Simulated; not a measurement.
BP (wurtzite) (r2SCAN geometry), in the program:

```yaml
crystal:
  lattice:
    - [3.19081, 0.00000, 0.00000]
    - [-1.59541, 2.76333, 0.00000]
    - [0.00000, 0.00000, 5.29537]
  atoms:
    - { symbol: B, position: [0.33333, 0.66667, 0.00043] }
    - { symbol: B, position: [0.66667, 0.33333, 0.50043] }
    - { symbol: P, position: [0.33333, 0.66667, 0.37457] }
    - { symbol: P, position: [0.66667, 0.33333, 0.87457] }
```

G0W0@PBE with 175 empty bands, a screening cutoff of 140 eV and a 6×6×4 mesh (PAW, contour deformation) gives 1.618 eV over the mesh points, from a PBE gap of 1.036 eV; it sums over 183 bands with 161 plane waves in the screening and a wave cutoff of 420 eV. G0W0 values are finite-basis, finite-mesh values. Note: simulated data, non-magnetic, for a generated structure that need not be the stable one.

Problem. Estimate the gap with starting point HSE06.

Solution. 1.897 eV (+0.279 eV), from a Kohn-Sham gap of 1.701 eV.

Problem. Estimate the gap with empty bands 75, screening cutoff 80 eV.

Solution. 1.431 eV (-0.187 eV), from a Kohn-Sham gap of 1.036 eV.

Problem. Estimate the gap with starting point LDA.

Solution. 1.581 eV (-0.037 eV), from a Kohn-Sham gap of 0.916 eV.

Timing: 4 timed runs behind this (inputs of 4 atoms) needed 17 s to 1.8 min of wall time each, on 2 threads of Intel Xeon Platinum 8488C (Sapphire Rapids). Launch command: `dft run input.yaml --threads 2 --pin off --max-ram 3686MiB --backend cpu --events-out ev --progress --plain --runs-dir out`. The hosts were shared, so the times are rough. The program was a development build.
